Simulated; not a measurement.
# MgCd3: a short molecular-dynamics run

Aim: set MgCd3 (a distorted structure, 8 atoms, not relaxed) in motion for 20 steps of 0.5 fs under a Langevin thermostat at 600 K, and see how temperature, energy and positions respond.

Program: an electronic-structure code. Level of theory: DFT PBE, plane waves, PAW, scalar-relativistic, no spin polarisation. These are calculated values, not measurements.

## (1) Starting point

The cell holds 8 atoms (Cd6Mg2): a = 6.183 Å, b = 6.158 Å, c = 5.008 Å, α = 89.98°, β = 90.14°, γ = 120.20°.

Coordinates:

```
CELL_PARAMETERS angstrom
6.18329 -0.00362 -0.00763
-3.09478 5.32374 0.00110
-0.00617 -0.00254 5.00800
ATOMIC_POSITIONS crystal
Mg 0.34143 0.67240 0.24360
Mg 0.75493 0.37691 0.74621
Cd 0.80368 0.63248 0.28803
Cd 0.18595 0.83231 0.75077
Cd 0.36447 0.18396 0.25277
Cd 0.14419 0.32918 0.72512
Cd 0.85703 0.18908 0.25683
Cd 0.62339 0.82039 0.74790
```

## (2) Dynamics

input.yaml reads:

```yaml
crystal:
  lattice:
    - [6.183288, -0.003618, -0.007627]
    - [-3.094778, 5.32374, 0.001098]
    - [-0.006173, -0.002538, 5.008003]
  atoms:
    - { symbol: Mg, position: [0.341433, 0.672403, 0.243602] }
    - { symbol: Mg, position: [0.754931, 0.376907, 0.746213] }
    - { symbol: Cd, position: [0.803676, 0.632483, 0.288028] }
    - { symbol: Cd, position: [0.185952, 0.832313, 0.750766] }
    - { symbol: Cd, position: [0.36447, 0.18396, 0.252767] }
    - { symbol: Cd, position: [0.144191, 0.329179, 0.725123] }
    - { symbol: Cd, position: [0.857035, 0.18908, 0.256832] }
    - { symbol: Cd, position: [0.623391, 0.82039, 0.747899] }
kpoints:
  mp_grid: { grid: [3, 3, 3] }
magnetization:
  spin_polarized: false
scf:
  occupations: { method: fermi_dirac, width: 0.1 }
hamiltonian:
  pseudopotentials: { kind: paw }
  xc: pbe
basis:
  ecutwfc: 420
md:
  timestep: 0.5
  n_steps: 20
  ensemble: nvt_langevin
  temperature: 600.0
  initial_velocities: maxwell_boltzmann
  seed: 632052
```

Launch:

```bash
$ dft run input.yaml --threads 2 --pin off --max-ram 2560MiB --backend cpu --events-out ev --progress --plain --runs-dir out
```

**Question.** What will these runs give? Wanted: temperature, first and last step; temperature, second half; potential energy, second half; mean square displacement, second half.

As calculated:

| quantity | value |
| --- | --- |
| length | 20 steps of 0.5 fs |
| temperature, first and last step | 525 and 720 K |
| temperature, second half | mean 652 K, from 556 to 725 K |
| potential energy, second half | -5 meV/atom from the start |
| mean square displacement, second half | Mg 0.003, Cd 0.001 Å² |

Against a set 600 K the second half averages 652 K, going from 556 to 720 K over that half. No atom gets farther than 0.11 Å from its start, with the drift of the whole removed, against a typical distance of 2.7 Å between sites at the start. 10 fs on 8 atoms is far too short and small for converged averages.

A run of the calculation behind this (8 atoms in its input) took 2.1 min on 2 threads of Arm Neoverse V1, with a peak memory of 0.6 GiB. The host was shared with other jobs. The program was a development build.
